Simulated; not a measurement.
**NaScSe2 (NaFeO2 type): equation of state**

One table from this session's results is given with a row withheld; the runs are named, their logs left out.

Method: DFT PBE, scalar-relativistic, plane waves, PAW.

3 further runs of the same task are left out: 3 that didn't finish.

## The starting structure

The structure is trigonal, space group R-3m (No. 166). The conventional cell has a = 3.941 Å, b = 3.941 Å, c = 20.885 Å, α = 90.00°, β = 90.00°, γ = 120.00°. Na (site symmetry -3m) is surrounded by 6 Se at 3.01 Å. Sc (site symmetry -3m) is surrounded by 6 Se at 2.73 Å. Around Se (site symmetry 3m) lie 3 Sc at 2.73 Å and 3 Na at 3.01 Å.

Structure file:

```
CELL_PARAMETERS angstrom
1.97034 1.13758 6.96171
-1.97034 1.13758 6.96171
0.00000 -2.27516 6.96171
ATOMIC_POSITIONS crystal
Na 0.50000 0.50000 0.50000
Sc 0.00000 0.00000 0.00000
Se 0.26069 0.26069 0.26069
Se 0.73931 0.73931 0.73931
```

An earlier run at PBE left this cell at 23.406 Å³/atom and 0.00 GPa (10×10×10 mesh).

Volume factors to run: 0.980, 1.020, 0.960, 1.040, 1.070, 1.100, 0.945.

Set-up of the first run:

input.yaml

```yaml
crystal:
  lattice:
    - [1.9571183791, 1.129942823, 6.9149874426]
    - [-1.9571183791, 1.129942823, 6.9149874426]
    - [0.0, -2.2598856461, 6.9149874426]
  atoms:
    - { symbol: Na, position: [0.5, 0.5, 0.5] }
    - { symbol: Sc, position: [0.0, 0.0, 0.0] }
    - { symbol: Se, position: [0.2606927287, 0.2606927287, 0.2606927287] }
    - { symbol: Se, position: [0.7393072713, 0.7393072713, 0.7393072713] }
basis:
  ecutwfc: 420
  ecutrho_ratio: 4
kpoints:
  mp_grid: { grid: [10, 10, 10] }
hamiltonian:
  xc: pbe
scf:
  occupations: { method: gaussian, width: 0.05 }
output:
  forces: true
  stress: true
  eigenvalues: true
relax:
  f_tol: 0.01
  max_steps: 40
  cell: { stress_tol: 0.1, fix: [volume] }
```

Command:

```bash
dft run input.yaml --threads 2 --pin off --max-ram 2662MiB --backend cpu --events-out ev --progress --plain --runs-dir out
```

Among the steps run: Volume × 0.980; At 1.020 of the relaxed volume; Volume × 0.960; At 1.040 of the relaxed volume; At 1.070 of the relaxed volume; At 1.100 of the relaxed volume; Volume × 0.945.

One table of the session follows, with a row left open; its other results are not shown here.

It belongs to the step «The fit». 

```
volume (Å³/atom)  energy (meV/atom)  pressure (GPa)  gap (eV)
          22.119              10.40            2.75      1.19
          22.470                  ?               ?         ?
          22.938               1.28            0.91      1.26
          23.406               0.00            0.00      1.29
          23.874               1.22           -0.83      1.33
          24.342               4.66           -1.54      1.36
          25.045              13.50           -2.49      1.40
          25.747              26.16           -3.29      1.44
```

Q: Estimate the row for volume (Å³/atom) = 22.470 from the others.

Worked estimate for «energy (meV/atom)». A straight line through the neighbours (22.119, 10.40) and (22.938, 1.28) gives 10.40 + (1.28 − 10.40) × (22.470 − 22.119) / (22.938 − 22.119) = 6.49; a parabola fitted to 3 rows on both sides gives 5.42.

**Answer.** energy (meV/atom): 5.34; pressure (GPa): 1.92; gap (eV): 1.22. In «energy (meV/atom)» the line misses by +1.15 and the parabola by +0.08.

Wall-clock times with 4 atoms in the input, where recorded: PBE fixed-volume relaxation (7 runs), 35 to 42 s each; PBE single point, 52 s. They ran on 2 threads of Arm Neoverse V2. This isn't a like-for-like benchmark. The hosts were shared, and the program was a development build.
